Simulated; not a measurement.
# Structure optimisation: scandium, simple cubic

The calculation used an electronic-structure code, DFT, BLYP, plane waves (420 eV) with PAW, scalar-relativistic. The PAW files were generated under PBE, with cores re-solved for the functional.

k-point mesh 10×10×10, Fermi-Dirac smearing 0.1 eV, no spin polarisation. Cell and atoms relax.

Starting structure:

```
CELL_PARAMETERS angstrom
3.00008 0.00000 0.00000
0.00000 3.00008 0.00000
0.00000 0.00000 3.00008
ATOMIC_POSITIONS crystal
Sc 0.00000 0.00000 0.00000
```

The pressure at the start is -0.1 GPa. By how much does the volume change?

From 27.00 to 26.97 Å³ per atom, -0.1 %. The final cell has a = 2.999 Å.

How much energy does the relaxation gain?

0.0 meV per atom.

The BLYP relaxation behind this took 1.3 s on 2 threads (processor not recorded). The program was a development build.
